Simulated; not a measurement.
Magnetic orders of a CoSbH4 cell

Computed with DFT PBE, scalar-relativistic, plane waves, PAW. Cutoff 420 eV, Γ-centred meshes of about 0.25 Å⁻¹ or finer for metals and 0.3 Å⁻¹ for insulators (2π included), Gaussian smearing. Collinear spin where magnetic atoms keep a moment.

The cell below was relaxed from parallel moments. Cell and atoms were then relaxed again from each of the other starts listed; signs follow the order of the atoms, and wave vectors are in units of this cell's reciprocal vectors.

```xyz
6
Lattice="2.6304 -2.6830 0.0000 2.6304 2.6830 0.0000 0.0000 0.0000 6.0338" Properties=species:S:1:pos:R:3 pbc="T T T"
Co    2.6304    0.0000    3.0169
Sb    0.0000    0.0000    3.0169
H     3.0676    0.0000    4.5611
H     2.1932    0.0000    4.5611
H     2.1932    0.0000    1.4727
H     3.0676    0.0000    1.4727
```

A. parallel moments
B. no spin polarisation
C. cell doubled with wave vector (0, ½, 0), moments reversed in the second half
D. cell doubled with wave vector (0, 0, ½), moments reversed in the second half

Question: Which order is lowest, and what are the energies and moments?

Answer: D (opposed moments up to 0.4 μB) is lowest, 2 meV/atom under the next.

| start | ends with | ΔE (meV/atom) | largest site moment (μB) | net moment (μB/atom) | V (Å³/atom) | gap on mesh (eV) | group |
| --- | --- | --- | --- | --- | --- | --- | --- |
| D | opposed | 0 | 0.40 | 0.00 | 13.19 | 0.00 | Cmmm |
| A | ferromagnetic | 2 | 0.43 | 0.21 | 14.19 | 0.00 | Cmmm |
| B | no moments | 14 | 0.00 | 0.00 | 12.14 | 0.00 | Cmmm |
| C | no moments | 15 | 0.00 | 0.00 | 12.14 | 0.00 | Cmmm |

Only these collinear orders were computed, and a start whose moments die out ends in the non-magnetic state.

The k mesh leaves some 4 meV/atom of noise in the energy of each metallic cell. No dispersion correction is applied, so the spacing and binding between layers, chains or molecules are poorly described. These runs have no spin–orbit coupling, which can matter for Sb.

Time and hardware: 4 of the runs behind this (PBE cell relaxation; inputs of 6 to 12 atoms) needed 83 s to 19 min of wall time each, on one thread of Intel Xeon at 2.7 GHz. Launch command: `dft run input.yaml --threads 1 --pin off --max-ram 2560MiB --backend cpu --events-out ev --progress --plain --runs-dir out`. The hosts were shared, and the program was a development build.
